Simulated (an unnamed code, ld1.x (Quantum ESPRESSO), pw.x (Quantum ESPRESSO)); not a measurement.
**What a changed setting does to a pw.x run (diamond Cs)**

Potential: ultrasoft, ld1.x (Quantum ESPRESSO) 7.5, PBE; core [Kr] 4d10, reference 5s2 5p6 5d0 6s1 6p0; waves: 5s (bound): rcut 2.45, rcutus 2.65 bohr; 6s (bound): rcut 2.45, rcutus 2.65 bohr; 5p (bound): rcut 2.75, rcutus 3.05 bohr; 6p (bound, empty): rcut 2.75, rcutus 3.05 bohr; 5d (bound, empty): rcut 3.30, rcutus 4.20 bohr; 5d channel at 3.45 Ry: rcut 3.30, rcutus 4.20 bohr; local part: all-electron potential smoothed inside 4.00 bohr (lloc = -1); core correction: Bessel-smoothed model core, default radius (core density twice the valence density); augmentation: PSQ, inside the norm-conserving radii.

The reference run (k-mesh 8³, cutoffs 40/320 Ry, Fermi–Dirac 0.01 Ry, mixing_beta 0.4, conv_thr 1e-9, no spin) gives 0.00 GPa at 188.210 Å³/atom, where all-electron LAPW gives -0.00 GPa. This run, with its own iteration cap, changes electron_maxstep to 4, a wrong or extreme entry chosen on purpose.

```
&control
  calculation='scf', prefix='x', pseudo_dir='./', outdir='./tmp', tstress=.true., disk_io='none'
/
&system
  ibrav=0, nat=2, ntyp=1, ecutwfc=40, ecutrho=320, nbnd=17,
  occupations='smearing', smearing='fd', degauss=0.01
/
&electrons
  conv_thr=1e-09, mixing_beta=0.4, electron_maxstep=4
/
ATOMIC_SPECIES
Cs 1.0 Cs.UPF
CELL_PARAMETERS angstrom
  0.00000000 5.73078653 5.73078653
  5.73078653 0.00000000 5.73078653
  5.73078653 5.73078653 0.00000000
ATOMIC_POSITIONS crystal
Cs 0.0000 0.0000 0.0000
Cs 0.2500 0.2500 0.2500
K_POINTS automatic
8 8 8 0 0 0
```

```bash
pw.x < Cs.scf.in > Cs.scf.out
```

Question: How does the run end?

Answer: It does not reach self-consistency within its iteration cap.

```
Message from routine setup:
     using ibrav=0 with symmetry is DISCOURAGED, use correct ibrav instead
     lattice parameter (alat)  =      15.3154  a.u.
     unit-cell volume          =    2540.2081 (a.u.)^3
     number of electrons       =        18.00
     number of Kohn-Sham states=           17
     kinetic-energy cutoff     =      40.0000  Ry
     charge density cutoff     =     320.0000  Ry
     scf convergence threshold =      1.0E-09
     Exchange-correlation= PBE
     number of k points=    29  Fermi-Dirac smearing, width (Ry)=  0.0100
     iteration #  1     ecut=    40.00 Ry     beta= 0.40
     total energy              =    -174.92685276 Ry
     estimated scf accuracy    <       0.00365081 Ry
     iteration #  2     ecut=    40.00 Ry     beta= 0.40
     total energy              =    -174.92687786 Ry
     estimated scf accuracy    <       0.00080479 Ry
     iteration #  3     ecut=    40.00 Ry     beta= 0.40
     total energy              =    -174.92717399 Ry
     estimated scf accuracy    <       0.00004037 Ry
     iteration #  4     ecut=    40.00 Ry     beta= 0.40
     total energy              =    -174.92721169 Ry
     estimated scf accuracy    <       0.00000632 Ry
     convergence NOT achieved after   4 iterations: stopping
     Message from routine punch:
     Nothing written, as per user request (disk_io='none')
```

The run took about 64 s on one core of a shared host (Neoverse-V1, 32 threads, 247 GiB, load 17).
